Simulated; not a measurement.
Method: DFT PBE, scalar-relativistic, plane waves, PAW. All cells share a 420 eV cutoff and Γ-centred k meshes spaced at most about 0.3 Å⁻¹ (about 0.25 or finer for metals, 2π included). No spin polarisation in the final relaxations.

These are static total energies at zero pressure.

Two forms of HfZr2Si3 were relaxed alike.

A.

```yaml
crystal:
  lattice:
    - [8.54362, 0.00000, 0.00000]
    - [-4.27181, 7.39900, 0.00000]
    - [0.00000, 0.00000, 3.51573]
  atoms:
    - { symbol: Zr, position: [0.50000, 0.00000, 0.00000] }
    - { symbol: Zr, position: [0.50000, 0.50000, 0.00000] }
    - { symbol: Zr, position: [0.00000, 0.50000, 0.00000] }
    - { symbol: Zr, position: [0.00000, 0.00000, 0.00000] }
    - { symbol: Hf, position: [0.33333, 0.66667, 0.50000] }
    - { symbol: Hf, position: [0.66667, 0.33333, 0.50000] }
    - { symbol: Si, position: [0.16066, 0.32133, 0.50000] }
    - { symbol: Si, position: [0.83934, 0.16066, 0.50000] }
    - { symbol: Si, position: [0.67867, 0.83934, 0.50000] }
    - { symbol: Si, position: [0.83934, 0.67867, 0.50000] }
    - { symbol: Si, position: [0.16066, 0.83934, 0.50000] }
    - { symbol: Si, position: [0.32133, 0.16066, 0.50000] }
```

B.

```yaml
crystal:
  lattice:
    - [5.40965, 0.00000, 0.00000]
    - [-2.70483, 4.68490, 0.00000]
    - [0.00000, 0.00000, 4.52053]
  atoms:
    - { symbol: Zr, position: [0.66667, 0.33333, 0.50000] }
    - { symbol: Zr, position: [0.33333, 0.66667, 0.50000] }
    - { symbol: Hf, position: [0.00000, 0.00000, 0.50000] }
    - { symbol: Si, position: [0.50000, 0.50000, 0.00000] }
    - { symbol: Si, position: [0.50000, 0.00000, 0.00000] }
    - { symbol: Si, position: [0.00000, 0.50000, 0.00000] }
```

Question: Which form is favoured at zero pressure, and by what margin per atom?

Answer: A is lower, by 36 meV/atom. A has space group P6/mmm (No. 191), 18.5 Å³/atom and no gap on its mesh; B has space group P6/mmm (No. 191), 19.1 Å³/atom and no gap. Counting Si atoms around Hf and Zr (those within 1.25 times the shortest such distance or 1.15 times the sum of covalent radii; the shortest distance is added where it is long for a bond; a slash parts the counts of unlike sites), A has Hf 3, Zr 8/12 and B has Hf 12 from 3.5 Å, Zr 6. A holds Si–Si units of three or more atoms (shortest 2.38 Å); in B the shortest Si–Si distance is 2.70 Å, near bonding range too. The denser one is the lower, and pressure would at first widen the difference. In A, Zr on a site of symmetry mmm is surrounded by 4 Hf at 3.03 Å, 8 Si at 3.07 Å and 2 Zr at 3.52 Å; Hf is surrounded by 3 Si at 2.56 Å and 6 Zr at 3.03 Å; Si is surrounded by 2 Si at 2.38 Å, 1 Hf at 2.56 Å and 6 Zr at 2.96–3.07 Å; 1 more site not described. In B, Zr is surrounded by 6 Si at 2.75 Å, 3 Hf at 3.12 Å and 3 Zr at 3.12 Å; Hf is surrounded by 6 Zr at 3.12 Å and 12 Si at 3.52 Å; around Si lie 4 Si at 2.70 Å, 4 Zr at 2.75 Å and 4 Hf at 3.52 Å. Both come from invented guesses.

Spin–orbit coupling, which can matter for Hf, is left out. Cells relaxed within their symmetry can be saddle points.

Timing: of two of the runs behind this (PBE cell relaxation; inputs of 6 to 12 atoms), the shorter took 84 s of wall time and the longer 3.7 min, on one thread of Arm Neoverse V2. Launch command: `dft run input.yaml --threads 1 --pin off --max-ram 2560MiB --backend cpu --events-out ev --progress --plain --runs-dir out`. The hosts were shared with other jobs. The program was a development build.
